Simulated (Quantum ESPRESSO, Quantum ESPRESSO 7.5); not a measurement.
## Si, zinc blende or diamond type, strained in the (001) plane, stepped through biaxial strain in the plane

Wanted: a table for Si, zinc blende or diamond type, strained in the (001) plane against biaxial strain in the plane, and what can be fitted to it.

Main program and level: Quantum ESPRESSO 7.5; plane-wave DFT, PBE, GBRV ultrasoft pseudopotentials.

Most raw output is cut from this account.

## Step 1: Set-up

The structure is cubic, space group Fd-3m (No. 227). Conventional cell: a = 5.470 Å, b = 5.470 Å, c = 5.470 Å, α = 90.00°, β = 90.00°, γ = 90.00°. Nearest to Si lie 4 Si at 2.37 Å.

As a file:

```cif
data_structure
_symmetry_space_group_name_H-M 'Fd-3m:1'
_symmetry_Int_Tables_number 227
_cell_length_a 5.4700
_cell_length_b 5.4700
_cell_length_c 5.4700
_cell_angle_alpha 90.000
_cell_angle_beta 90.000
_cell_angle_gamma 90.000
_cell_volume 163.67
loop_
_atom_site_label
_atom_site_type_symbol
_atom_site_symmetry_multiplicity
_atom_site_Wyckoff_symbol
_atom_site_fract_x
_atom_site_fract_y
_atom_site_fract_z
_atom_site_occupancy
Si1 Si 8 a 0.00000 0.00000 0.00000 1
```

Set-up: The cubic cell is relaxed first; each member is held at its strain in the plane while the axis along [001] relaxes. pwcond (ikind = 0) gives the complex bands along [001] at three points across. Fixed occupations.

Members -2, -1, 0, 1 and 2 took the same steps and show in the table alone.

## Step 2: Relaxing cell and ions of the reference

The bulk crystal is relaxed in cell and atoms; the members are built on its lattice constants.

ref.vc.in

```
&control
  prefix = 'ref.vc'
  outdir = './out'
  pseudo_dir = './pseudo'
  nstep = 40
  forc_conv_thr = 0.001
  calculation = 'vc-relax'
/
&system
  ibrav = 0
  nat = 4
  ntyp = 1
  ecutwfc = 50
  ecutrho = 250
  occupations = 'fixed'
/
&electrons
  conv_thr = 1e-10
  mixing_beta = 0.6
  electron_maxstep = 120
/
&ions
/
&cell
  press_conv_thr = 0.2
/
ATOMIC_SPECIES
  Si  28.0850  si_pbe_v1.uspp.F.UPF
CELL_PARAMETERS angstrom
  3.86787409309041 0.00000000000000 0.00000000000000
  0.00000000000000 3.86787409309041 0.00000000000000
  0.00000000000000 0.00000000000000 5.47000000000000
ATOMIC_POSITIONS crystal
  Si  0.000000000000 0.000000000000 0.000000000000
  Si  0.500000000000 0.000000000000 0.250000000000
  Si  0.500000000000 0.500000000000 0.500000000000
  Si  0.000000000000 0.500000000000 0.750000000000
K_POINTS automatic
  6 6 6 0 0 0
```

The run is started by

```bash
> OMP_NUM_THREADS=1 mpirun -n 4 pw.x -nk 4 -in ref.vc.in > ref.vc.out
```

The job ended after 63 s (4 MPI ranks of Intel Xeon at 2.70GHz, shared host; peak memory 0.41 GiB; 4.2 min of CPU time).

Step by step:

```csv
step,energy less that of the first step (eV),largest force (eV/Å),volume (Å³)
1,0.0000,0.0000,81.83
2,0.0000,0.0000,81.79
3,-0.0001,0.0000,81.76
4,-0.0001,0.0000,81.73
5,-0.0001,0.0000,81.72
6,-0.0001,0.0000,81.73
7,-0.0001,0.0000,81.73
```

```csv
cell as run,before,after,change
a (Å),3.868,3.870,+0.0 %
b (Å),3.868,3.870,+0.0 %
c (Å),5.470,5.458,-0.2 %
volume (Å³/atom),20.46,20.43,-0.1 %
```

 The last row is no step: it is a fresh SCF in the final cell with a new plane-wave basis, +0 meV from the row before.

Read from the output:

```
free energy                    : -522.2657 eV
valence top, on the run's zero : 5.995 eV
```

## Step 3: Variable-cell relaxation, -4 %

What the set-up leaves free in this member is relaxed.

m0.relax.in

```
&control
  prefix = 'm0.relax'
  outdir = './out'
  pseudo_dir = './pseudo'
  nstep = 40
  forc_conv_thr = 0.001
  calculation = 'vc-relax'
/
&system
  ibrav = 0
  nat = 4
  ntyp = 1
  ecutwfc = 50
  ecutrho = 250
  occupations = 'fixed'
/
&electrons
  conv_thr = 1e-10
  mixing_beta = 0.6
  electron_maxstep = 120
/
&ions
/
&cell
  cell_dofree = 'z'
  press_conv_thr = 0.3
/
ATOMIC_SPECIES
  Si  28.0850  si_pbe_v1.uspp.F.UPF
CELL_PARAMETERS angstrom
  3.71475165600000 0.00000000000000 0.00000000000000
  0.00000000000000 3.71475165600000 0.00000000000000
  0.00000000000000 0.00000000000000 5.45847407600000
ATOMIC_POSITIONS crystal
  Si  0.000000000000 0.000000000000 0.000000000000
  Si  0.500000000000 0.000000000000 0.250000010400
  Si  0.500000000000 0.500000000000 0.500000000000
  Si  0.000000000000 0.500000000000 0.749999989600
K_POINTS automatic
  6 6 6 0 0 0
```

The run is started by

```bash
> OMP_NUM_THREADS=1 mpirun -n 4 pw.x -nk 4 -in m0.relax.in > m0.relax.out
```

Run time: 46 s. Hardware: 4 MPI ranks; peak memory 0.4 GiB; 3.1 min of CPU time.

The steps of the relaxation:

```csv
step,energy less that of the first step (eV),largest force (eV/Å),volume (Å³)
1,0.0000,0.0000,75.32
2,-0.0221,0.0000,76.06
3,-0.0387,0.0000,77.17
4,-0.0399,0.0000,77.55
5,-0.0399,0.0000,77.55
```

```csv
"conventional cell, symmetrised",before,after,change
a (Å),3.715,3.715,+0.0 %
b (Å),3.715,3.715,+0.0 %
c (Å),5.458,5.620,+3.0 %
volume (Å³/atom),18.83,19.39,+3.0 %
```

Final coordinates:

```xyz
4
Lattice="3.7148 0.0000 0.0000 0.0000 3.7148 0.0000 0.0000 0.0000 5.6200" Properties=species:S:1:pos:R:3 pbc="T T T"
Si    0.0000    0.0000    0.0000
Si    1.8574    0.0000    1.4050
Si    1.8574    1.8574    2.8100
Si    0.0000    1.8574    4.2150
```

 The last row is no step: it is a fresh SCF in the final cell with a new plane-wave basis, -0 meV from the row before.

Read from the output:

- free energy: -522.1171 eV
- valence top, on the run's zero: 6.721 eV

## Step 4: Self-consistent run, -4 %

The self-consistent run of this member.

m0.scf.in

```
&control
  prefix = 'm0.scf'
  outdir = './out'
  pseudo_dir = './pseudo'
  calculation = 'scf'
  tprnfor = .true.
/
&system
  ibrav = 0
  nat = 4
  ntyp = 1
  ecutwfc = 40
  ecutrho = 200
  occupations = 'fixed'
  nbnd = 12
/
&electrons
  conv_thr = 1e-09
  mixing_beta = 0.6
  electron_maxstep = 120
/
ATOMIC_SPECIES
  Si  28.0850  si_pbe_v1.uspp.F.UPF
CELL_PARAMETERS angstrom
  3.71475165600000 0.00000000000000 0.00000000000000
  0.00000000000000 3.71475165600000 0.00000000000000
  0.00000000000000 0.00000000000000 5.62001604600000
ATOMIC_POSITIONS crystal
  Si  0.000000000000 0.000000000000 0.000000000000
  Si  0.500000000000 0.000000000000 0.249999996700
  Si  0.500000000000 0.500000000000 0.500000000000
  Si  0.000000000000 0.500000000000 0.750000003300
K_POINTS automatic
  6 6 6 0 0 0
```

The run is started by

```bash
> OMP_NUM_THREADS=1 mpirun -n 4 pw.x -nk 4 -in m0.scf.in > m0.scf.out
```

Elapsed: 8.7 s, on 4 MPI ranks; peak memory 0.33 GiB; 33 s of CPU time.

Numbers from this step:

* free energy: -522.1167 eV
* conduction bottom, on the run's zero: 7.020 eV
* gap by band count: 0.2986 eV

## Step 5: Complex bands with pwcond.x, -4 %

pwcond with ikind = 0 solves for the decaying states at each energy.

m0.cbs.in

```
&inputcond
  outdir = './out'
  prefixl = 'm0.scf'
  band_file = 'm0.cbs'
  ikind = 0
  ewind = 4.0
  epsproj = 1e-05
  nz1 = 7
  energy0 = 3.5
  denergy = -0.1
/
3
  0.00000000 0.00000000 1.00000000
  0.50000000 0.00000000 1.00000000
  0.50000000 0.50000000 1.00000000
46
```

The run is started by

```bash
> OMP_NUM_THREADS=1 mpirun -n 4 pwcond.x -in m0.cbs.in > m0.cbs.out
```

The job ended after 3.1 min (4 MPI ranks; peak memory 0.28 GiB).

K across = (0, 0) in the cell's reciprocal vectors; values within 0.0025 1/Å of each other count once, columns are sorted by size at each energy, a dash where no further value was kept. Table of Im kz of the slowest decaying states by energy, zero at the highest filled level of the SCF mesh:

```csv
energy (eV),decay 1 (Å⁻¹),decay 2 (Å⁻¹),decay 3 (Å⁻¹)
-1.00,0.668,1.59,1.75
-0.80,0.629,1.57,1.74
-0.70,0.609,1.56,1.73
-0.50,0.035,0.566,1.54
-0.40,0.074,0.543,1.53
-0.20,0.116,0.494,1.52
-0.10,0.13,0.468,1.51
0.00,0.004,0.142,0.44
0.10,0.078,0.153,0.41
0.20,0.106,0.162,0.377
0.40,0.141,0.177,0.301
0.60,0.162,0.189,0.196
0.70,0.111,0.169,0.193
0.90,0.177,0.201,1.42
1.00,0.179,0.203,1.41
1.20,0.179,0.207,1.39
1.30,0.177,0.208,1.38
1.50,0.169,0.209,1.36
1.60,0.163,0.208,1.35
1.80,0.146,0.206,1.33
1.90,0.135,0.203,1.32
2.10,0.104,0.198,1.29
2.30,0.045,0.19,1.27
2.40,0.184,1.26,1.47
2.60,0.057,0.172,1.24
2.70,0.125,0.164,1.23
2.90,0.146,0.194,1.21
3.00,0.135,0.217,1.20
3.20,0.105,0.254,1.17
3.30,0.085,0.268,1.16
3.50,0.291,1.14,1.36
```

K across = (1/2, 0) in the cell's reciprocal vectors; values within 0.0025 1/Å of each other count once, columns are sorted by size at each energy, a dash where no further value was kept. Table of Im kz of the slowest decaying states by energy, zero at the highest filled level of the SCF mesh:

```csv
energy (eV),decay 1 (Å⁻¹),decay 2 (Å⁻¹),decay 3 (Å⁻¹)
-1.00,0.148,0.229,1.05
-0.80,0.159,0.403,1.03
-0.70,0.162,0.443,1.02
-0.50,0.167,0.491,0.99
-0.40,0.169,0.507,0.977
-0.20,0.169,0.528,0.949
-0.10,0.169,0.535,0.935
0.00,0.167,0.54,0.921
0.10,0.165,0.543,0.906
0.20,0.162,0.545,0.892
0.40,0.153,0.545,0.861
0.60,0.14,0.541,0.829
0.70,0.132,0.538,0.813
0.90,0.111,0.53,0.779
1.00,0.096,0.524,0.761
1.20,0.052,0.511,0.724
1.30,0.504,0.705,1.73
1.50,0.487,0.663,1.72
1.60,0.478,0.641,1.71
1.80,0.458,0.593,1.69
1.90,0.446,0.567,1.68
2.10,0.421,0.509,1.67
2.30,0.393,0.438,1.65
2.40,0.378,0.395,1.64
2.60,0.272,0.343,1.62
2.70,0.145,0.323,1.61
2.90,0.103,0.278,1.60
3.00,0.076,0.252,1.59
3.20,0.187,0.193,1.57
3.30,0.141,0.252,1.56
3.50,0.316,1.54,-
```

K across = (1/2, 1/2) in the cell's reciprocal vectors; values within 0.0025 1/Å of each other count once, columns are sorted by size at each energy, a dash where no further value was kept. Table of Im kz of the slowest decaying states by energy, zero at the highest filled level of the SCF mesh:

```csv
energy (eV),decay 1 (Å⁻¹),decay 2 (Å⁻¹)
-1.00,0.235,2.10
-0.80,0.222,2.09
-0.70,0.215,2.08
-0.50,0.197,2.07
-0.40,0.186,2.06
-0.20,0.161,2.05
-0.10,0.145,2.04
0.00,0.127,2.03
0.10,0.105,2.03
0.20,0.074,2.02
0.40,2.01,-
0.60,1.99,-
0.70,1.99,-
0.90,1.97,-
1.00,1.96,-
1.20,1.95,-
1.30,1.94,-
1.50,1.93,-
1.60,1.92,-
1.80,1.91,-
1.90,1.90,-
2.10,1.88,-
2.30,1.87,-
2.40,1.86,-
2.60,1.85,-
2.70,1.84,-
2.90,1.82,-
3.00,1.81,-
3.20,1.80,-
3.30,1.79,-
3.50,1.78,-
```

## Step 6: Relaxing cell and ions, -3 %

m1.relax.in

```
&control
  prefix = 'm1.relax'
  outdir = './out'
  pseudo_dir = './pseudo'
  nstep = 40
  forc_conv_thr = 0.001
  calculation = 'vc-relax'
/
&system
  ibrav = 0
  nat = 4
  ntyp = 1
  ecutwfc = 50
  ecutrho = 250
  occupations = 'fixed'
/
&electrons
  conv_thr = 1e-10
  mixing_beta = 0.6
  electron_maxstep = 120
/
&ions
/
&cell
  cell_dofree = 'z'
  press_conv_thr = 0.3
/
ATOMIC_SPECIES
  Si  28.0850  si_pbe_v1.uspp.F.UPF
CELL_PARAMETERS angstrom
  3.75344698575000 0.00000000000000 0.00000000000000
  0.00000000000000 3.75344698575000 0.00000000000000
  0.00000000000000 0.00000000000000 5.45847407600000
ATOMIC_POSITIONS crystal
  Si  0.000000000000 0.000000000000 0.000000000000
  Si  0.500000000000 0.000000000000 0.250000010400
  Si  0.500000000000 0.500000000000 0.500000000000
  Si  0.000000000000 0.500000000000 0.749999989600
K_POINTS automatic
  6 6 6 0 0 0
```

The run is started by

```bash
> OMP_NUM_THREADS=1 mpirun -n 4 pw.x -nk 4 -in m1.relax.in > m1.relax.out
```

Run time: 47 s. Hardware: 4 MPI ranks; peak memory 0.4 GiB; 3.1 min of CPU time.

Step by step:

```csv
step,energy less that of the first step (eV),largest force (eV/Å),volume (Å³)
1,0.0000,0.0000,76.90
2,-0.0114,0.0000,77.43
3,-0.0206,0.0000,78.23
4,-0.0217,0.0000,78.61
5,-0.0218,0.0000,78.61
```

```csv
"conventional cell, symmetrised",before,after,change
a (Å),3.753,3.753,+0.0 %
b (Å),3.753,3.753,+0.0 %
c (Å),5.458,5.580,+2.2 %
volume (Å³/atom),19.23,19.65,+2.2 %
```

 The last row is no step: it is a fresh SCF in the final cell with a new plane-wave basis, -0 meV from the row before.

Numbers from this step:

```
free energy                    : -522.1835 eV
valence top, on the run's zero : 6.522 eV
```

## Step 7: SCF with pw.x, -3 %

m1.scf.in

```
&control
  prefix = 'm1.scf'
  outdir = './out'
  pseudo_dir = './pseudo'
  calculation = 'scf'
  tprnfor = .true.
/
&system
  ibrav = 0
  nat = 4
  ntyp = 1
  ecutwfc = 40
  ecutrho = 200
  occupations = 'fixed'
  nbnd = 12
/
&electrons
  conv_thr = 1e-09
  mixing_beta = 0.6
  electron_maxstep = 120
/
ATOMIC_SPECIES
  Si  28.0850  si_pbe_v1.uspp.F.UPF
CELL_PARAMETERS angstrom
  3.75344698600000 0.00000000000000 0.00000000000000
  0.00000000000000 3.75344698600000 0.00000000000000
  0.00000000000000 0.00000000000000 5.57991378700000
ATOMIC_POSITIONS crystal
  Si  0.000000000000 0.000000000000 0.000000000000
  Si  0.500000000000 0.000000000000 0.250000006200
  Si  0.500000000000 0.500000000000 0.500000000000
  Si  0.000000000000 0.500000000000 0.749999993800
K_POINTS automatic
  6 6 6 0 0 0
```

The run is started by

```bash
> OMP_NUM_THREADS=1 mpirun -n 4 pw.x -nk 4 -in m1.scf.in > m1.scf.out
```

The job ended after 11 s (4 MPI ranks; peak memory 0.33 GiB; 42 s of CPU time).

Read from the output:

- free energy: -522.1831 eV
- conduction bottom, on the run's zero: 6.944 eV
- gap by band count: 0.4217 eV

## Step 8: Complex bands with pwcond.x, -3 %

m1.cbs.in, as its differences from the input of step 5:

```diff
@@ -2,4 +2,4 @@
   outdir = './out'
-  prefixl = 'm0.scf'
-  band_file = 'm0.cbs'
+  prefixl = 'm1.scf'
+  band_file = 'm1.cbs'
   ikind = 0
```

The run is started by

```bash
> OMP_NUM_THREADS=1 mpirun -n 4 pwcond.x -in m1.cbs.in > m1.cbs.out
```

It took 3.5 min on 4 MPI ranks; peak memory 0.28 GiB.

K across = (0, 0) in the cell's reciprocal vectors; values within 0.0025 1/Å of each other count once, columns are sorted by size at each energy, a dash where no further value was kept. The Im kz of the slowest decaying states by energy, zero at the highest filled level of the SCF mesh:

```csv
energy (eV),decay 1 (Å⁻¹),decay 2 (Å⁻¹),decay 3 (Å⁻¹)
-1.00,0.658,1.58,1.73
-0.90,0.639,1.57,1.72
-0.80,0.619,1.56,1.71
-0.60,0.577,1.54,1.70
-0.50,0.555,1.53,1.69
-0.40,0.533,1.52,1.68
-0.30,0.059,0.508,1.51
-0.10,0.107,0.456,1.50
0.00,0.005,0.123,0.428
0.10,0.079,0.136,0.397
0.20,0.108,0.147,0.364
0.30,0.128,0.156,0.327
0.50,0.156,0.172,0.236
0.60,0.165,0.173,0.178
0.70,0.061,0.172,0.184
0.80,0.177,0.188,1.41
0.90,0.181,0.192,1.40
1.10,0.184,0.198,1.38
1.20,0.184,0.2,1.37
1.30,0.182,0.201,1.36
1.40,0.179,0.202,1.35
1.60,0.17,0.202,1.33
1.70,0.163,0.201,1.32
1.80,0.154,0.2,1.31
1.90,0.144,0.198,1.30
2.00,0.132,0.195,1.29
2.20,0.096,0.188,1.27
2.30,0.069,0.184,1.26
2.40,0.178,1.25,1.44
2.50,0.173,1.24,1.43
2.60,0.059,0.166,1.23
2.80,0.148,0.164,1.20
2.90,0.138,0.193,1.19
3.00,0.126,0.216,1.18
3.10,0.111,0.235,1.17
3.30,0.067,0.266,1.15
3.40,0.017,0.279,1.13
3.50,0.289,1.12,1.33
```

## Step 9: Relaxing cell and ions, 3 %

m7.relax.in

```
&control
  prefix = 'm7.relax'
  outdir = './out'
  pseudo_dir = './pseudo'
  nstep = 40
  forc_conv_thr = 0.001
  calculation = 'vc-relax'
/
&system
  ibrav = 0
  nat = 4
  ntyp = 1
  ecutwfc = 50
  ecutrho = 250
  occupations = 'fixed'
/
&electrons
  conv_thr = 1e-10
  mixing_beta = 0.6
  electron_maxstep = 120
/
&ions
/
&cell
  cell_dofree = 'z'
  press_conv_thr = 0.3
/
ATOMIC_SPECIES
  Si  28.0850  si_pbe_v1.uspp.F.UPF
CELL_PARAMETERS angstrom
  3.98561896425000 0.00000000000000 0.00000000000000
  0.00000000000000 3.98561896425000 0.00000000000000
  0.00000000000000 0.00000000000000 5.45847407600000
ATOMIC_POSITIONS crystal
  Si  0.000000000000 0.000000000000 0.000000000000
  Si  0.500000000000 0.000000000000 0.250000010400
  Si  0.500000000000 0.500000000000 0.500000000000
  Si  0.000000000000 0.500000000000 0.749999989600
K_POINTS automatic
  6 6 6 0 0 0
```

The run is started by

```bash
> OMP_NUM_THREADS=1 mpirun -n 4 pw.x -nk 4 -in m7.relax.in > m7.relax.out
```

Elapsed: 51 s, on 4 MPI ranks; peak memory 0.42 GiB.

Relaxation path:

```csv
step,energy less that of the first step (eV),largest force (eV/Å),volume (Å³)
1,0.0000,0.0000,86.71
2,-0.0066,0.0000,86.29
3,-0.0121,0.0000,85.83
4,-0.0166,0.0000,85.14
5,-0.0173,0.0000,84.76
6,-0.0172,0.0000,84.76
```

```csv
"conventional cell, symmetrised",before,after,change
a (Å),3.986,3.986,-0.0 %
b (Å),3.986,3.986,-0.0 %
c (Å),5.458,5.336,-2.2 %
volume (Å³/atom),21.68,21.19,-2.2 %
```

The relaxed structure:

```xyz
4
Lattice="3.9856 0.0000 0.0000 0.0000 3.9856 0.0000 0.0000 0.0000 5.3360" Properties=species:S:1:pos:R:3 pbc="T T T"
Si    0.0000    0.0000    0.0000
Si    1.9928    0.0000    1.3340
Si    1.9928    1.9928    2.6680
Si    0.0000    1.9928    4.0020
```

 The last row is no step: it is a fresh SCF in the final cell with a new plane-wave basis, +0 meV from the row before.

This step gave:

```
free energy                    : -522.1933 eV
valence top, on the run's zero : 5.858 eV
```

## Step 10: SCF with pw.x, 3 %

m7.scf.in

```
&control
  prefix = 'm7.scf'
  outdir = './out'
  pseudo_dir = './pseudo'
  calculation = 'scf'
  tprnfor = .true.
/
&system
  ibrav = 0
  nat = 4
  ntyp = 1
  ecutwfc = 40
  ecutrho = 200
  occupations = 'fixed'
  nbnd = 12
/
&electrons
  conv_thr = 1e-09
  mixing_beta = 0.6
  electron_maxstep = 120
/
ATOMIC_SPECIES
  Si  28.0850  si_pbe_v1.uspp.F.UPF
CELL_PARAMETERS angstrom
  3.98561896400000 0.00000000000000 0.00000000000000
  0.00000000000000 3.98561896400000 0.00000000000000
  0.00000000000000 0.00000000000000 5.33604994000000
ATOMIC_POSITIONS crystal
  Si  0.000000000000 0.000000000000 0.000000000000
  Si  0.500000000000 0.000000000000 0.250000001800
  Si  0.500000000000 0.500000000000 0.500000000000
  Si  0.000000000000 0.500000000000 0.749999998200
K_POINTS automatic
  6 6 6 0 0 0
```

The run is started by

```bash
> OMP_NUM_THREADS=1 mpirun -n 4 pw.x -nk 4 -in m7.scf.in > m7.scf.out
```

Elapsed: 9.4 s, on 4 MPI ranks; peak memory 0.34 GiB; 35 s of CPU time.

Numbers from this step:

| Quantity | Value |
| --- | --- |
| free energy | -522.1929 eV |
| conduction bottom, on the run's zero | 5.981 eV |
| gap by band count | 0.1229 eV |

(Continued in part 2 of 2.)

[Logs are printed without paths, hosts, clocks, repeated set-up lines and the standing remarks that a program may print on its own settings, such as how far it seeks lower states.]

[Hosts, paths, dates, database ids (printed as entryN), source tags and the programs' standing remarks are cut or masked in the printed files.]

[Maps of the electrostatic potential energy from the unnamed code leave out the sawtooth potential of an applied field or a dipole correction, so their vacuum need not be flat; planar profiles and work functions include it.]
